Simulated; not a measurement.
## BaO3: reading a single point

```yaml
crystal:
  lattice:
    - [4.49217, -0.00321, -0.02331]
    - [-0.00321, 4.46040, -0.02047]
    - [-0.02331, -0.02047, 4.45421]
  atoms:
    - { symbol: Ba, position: [0.99214, 0.07200, 0.95262] }
    - { symbol: O, position: [0.44910, 0.49983, 0.03099] }
    - { symbol: O, position: [0.92934, 0.52212, 0.48716] }
    - { symbol: O, position: [0.43810, 0.93394, 0.49819] }
```

Method: PBE, no spin polarisation; PAW, plane waves to 420 eV, 4×4×4 Γ-centred mesh, tetrahedron occupations, atoms fixed.

(1) Which atom feels the largest force, and which way?

(2) What do density and ELF say about some of the short contacts?

(3) Is there a gap?

(4) What is the formation energy?

Origin: a cell with a point defect, so it need not be a known compound. Caveats: empty levels are not fully converged; many states at the Fermi level without spin polarisation, so a magnetic state may lie lower; the Fermi level lies in a narrow band between gaps, which spin or distortion may split; the k mesh is coarse if the cell is a metal; forces and stress under tetrahedra may miss the slope of the energy.

Answers

(1) The largest is on O3: 0.26 eV/Å, components (0.13, 0.20, -0.10). It makes 84° with the line to a nearest neighbour, O4 at 2.87 Å.

(2) Ba–O at 2.82 Å: least valence density 0.17 e/Å³ and ELF 0.09 there. O–O at 2.83 Å: least valence density 0.08 e/Å³ and ELF 0.06 there. These are pseudo-fields; inside the PAW spheres they differ from the all-electron ones.

(3) It is a metal, with about 14 states/eV a cell as the mean within 0.25 eV of the Fermi level, mostly O p (99 %).

(4) 0.22 eV an atom against the elements' usual phases (free molecules for gases, crystals otherwise, with no correction for O₂ or N₂), so at this geometry it isn't bound against them. Relaxing would lower it.

Time and hardware: the run behind this (4 atoms in its input) took 11 s of wall time on 2 threads (processor not recorded). The program was a development build.
